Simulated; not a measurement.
The calculation used an electronic-structure code, DFT PBE, scalar-relativistic, plane waves, PAW. All cells share a 420 eV cutoff and Γ-centred k meshes spaced at most about 0.3 Å⁻¹ (about 0.25 or finer for metals, 2π included). Spin is collinear in cells that carry moments; the others ran without spin or lost their moments.

All energies are static (0 K, no zero-point motion).

Task: Which of these relaxed structures of TeMoS₄ is the lowest in energy?
A.
(opposed, unequal moments (Mo +2.1, Te -0.3 μB))
```
CELL_PARAMETERS angstrom
0.00000 3.77118 3.77118
3.77118 0.00000 3.77118
3.77118 3.77118 0.00000
ATOMIC_POSITIONS crystal
Mo 0.00000 0.00000 0.00000
Te 0.75000 0.75000 0.75000
S 0.37051 0.88848 0.37051
S 0.37051 0.37051 0.88848
S 0.37051 0.37051 0.37051
S 0.88848 0.37051 0.37051
```

B.
(no moments)
```
CELL_PARAMETERS angstrom
4.42694 0.00000 0.00000
-2.21347 3.83384 0.00000
0.00000 0.00000 9.54690
ATOMIC_POSITIONS crystal
Te 0.00000 0.00000 0.50000
Mo 0.00000 0.00000 0.00000
S 0.00000 0.00000 0.24251
S 0.00000 0.00000 0.75749
S 0.33333 0.66667 0.00000
S 0.66667 0.33333 0.00000
```

Result: B. The other, A, lies 0.98 eV/atom higher. Forms: B P6/mmm; A F-43m. Counting S atoms around Mo and Te (those within 1.25 times the shortest such distance or 1.15 times the sum of covalent radii, 1.27 where that leaves under three; a plus sign parts nearer from farther groups; the shortest distance is added where it exceeds 1.18 times the sum of covalent radii): B has Te 2, Mo 2+6; A has Te 12 from 3.1 Å, Mo 12 from 3.1 Å. Both come from invented guesses. Even the lowest of the cells shown lies +0.19 eV/atom against the elements.

These runs have no spin–orbit coupling, which can matter for Te. The magnetic state reached may not be the lowest. Cells relaxed within their symmetry can be saddle points. Some types were kept out of the candidates beforehand, so the set may lack a known form.
